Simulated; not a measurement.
The calculation used DFT PBE, scalar-relativistic, plane waves, PAW. Settings: cutoff 420 eV, Γ-centred meshes spaced at most about 0.3 Å⁻¹, and about 0.25 Å⁻¹ or finer for metals (2π included), Gaussian smearing. No spin polarisation.

Temperature and zero-point effects are left out.

Two forms of Pd3PtSe8 were relaxed alike.

A. Space group P-3m1 (No. 164), trigonal, a = 7.601 Å, c = 5.008 Å. Pd has 6 Se at 2.53–2.56 Å; around Pt lie 6 Se at 2.53 Å; Se on a site of symmetry m has 1 Pt at 2.53 Å and 2 Pd at 2.56 Å; Se on a site of symmetry 3m has 3 Pd at 2.53 Å.

B. Space group P-3m1 (No. 164), trigonal, a = 3.798 Å, c = 20.094 Å. Pd on a site of symmetry 3m has 6 Se at 2.54–2.55 Å; Pd on a site of symmetry -3m is surrounded by 6 Se at 2.55 Å; Pt is surrounded by 6 Se at 2.54 Å; Se on its first site is surrounded by 3 Pt at 2.54 Å; around Se on its second site lie 3 Pd at 2.54 Å; 2 more sites not described.

Question: Which placement of the atoms is lower in energy, and by how much?

Answer: They are level within the accuracy (under 1 meV/atom apart). The two share one framework of sites and differ in which element sits where. A has space group P-3m1 (No. 164), 20.9 Å³/atom and no gap on its mesh; B has space group P-3m1 (No. 164), 20.9 Å³/atom and no gap. Counting Se atoms around Pd and Pt (those within 1.25 times the shortest such distance or 1.15 times the sum of covalent radii, 1.27 where that leaves under three), A and B both have Pd 6, Pt 6. Both come from invented guesses. Shaken at random and relaxed again, B came back.

The k mesh leaves some 4 meV/atom of noise in the energy of each metallic cell. Weakly bound directions are ill-defined at this level, which has no dispersion term (P-3m1 at 20.9 Å³/atom), and this can change margins and order among such cells. These runs have no spin–orbit coupling, which can matter for Pt.
